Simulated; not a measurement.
# GdSi2 in the MoSi2-type structure

The computed numbers are results of PBE+U (U_eff = 6 eV on Gd 4f), scalar-relativistic (collinear spin) in a plane-wave PAW code at 420 eV, Γ-centred 12×12×12 mesh, 0.05 eV Gaussian smearing. The datasets are the program's generated set soft_2.

```
Gd Si
1.0
    -1.69895    1.69895    5.07034
     1.69895   -1.69895    5.07034
     1.69895    1.69895   -5.07034
Gd Si
1 2
Direct
  0.00000 0.00000 0.00000
  0.29493 0.29493 0.00000
  0.70507 0.70507 0.00000
```

The start was a prototype's sites filled with these elements, not a measured cell.

Magnetic state: ferromagnetic, site spin moments Gd 7.29 μB.

The geometry was relaxed with PBE+U and stays fixed; the gap of the first row includes a band path, the others are on their meshes. A negative pressure means that the level wants a smaller cell.

| level | k-mesh | gap (eV) | P (GPa) | largest spin moment (μB) | f electrons (Löwdin) |
| --- | --- | --- | --- | --- | --- |
| PBE+U (U_eff = 6 eV on Gd 4f) | 12×12×12 | metal | 0.0 | 7.29 | 7.02 |
| PBE+U (U_eff = 1 eV on Gd 4f) | 12×12×12 | metal | -0.5 | 7.21 | 7.08 |

(1) And under PBE+U (U_eff = 2 eV on Gd 4f) (12×12×12): gap, the largest spin moment, pressure?

(2) And under PBE+U (U_eff = 5 eV on Gd 4f) (12×12×12): gap, the largest spin moment, pressure?

Answers:

(1) Gap zero (metallic), pressure -0.4 GPa, largest spin moment 7.24 μB.

(2) Gap zero (metallic), pressure -0.1 GPa, largest spin moment 7.28 μB.

**Reading the ladder.**

To first order a pressure P at this geometry moves the equilibrium volume by ΔV/V ≈ P/B0, with B0 = 85 GPa from PBE+U's equation of state: PBE+U (U_eff = 1 eV on Gd 4f) −0.49/84.9 = −0.6 %, about 19.4 Å³/atom; PBE+U (U_eff = 2 eV on Gd 4f) −0.39/84.9 = −0.5 %, about 19.4 Å³/atom (from 19.51). These are estimates, not relaxations.

From U = 1 to 6 eV on Gd the pressure goes from -0.5 to 0.0 GPa, the crystal stays metallic, and the largest spin moment goes from 7.21 to 7.29 μB.

No row holds spin–orbit coupling, which matters for elements this heavy.

The run wasn't fully tested for a lower electronic state.

Pressures are a third of the stress tensor's trace.

Time and hardware: 11 of the runs behind this (inputs of 3 atoms) needed 16 s to 1.7 min of wall time each (median 72 s), on 2 threads of Arm Neoverse V1. For example: PBE+U single point (3 runs), 16 to 18 s each; PBE+U fixed-volume relaxation (7 runs), 67 s to 1.7 min each. Launch command: `dft run input.yaml --threads 2 --pin off --max-ram 2662MiB --backend cpu --events-out ev --progress --plain --runs-dir out`. The times give a sense of scale, and aren't a controlled comparison. The hosts were shared with other jobs. The program was a development build.
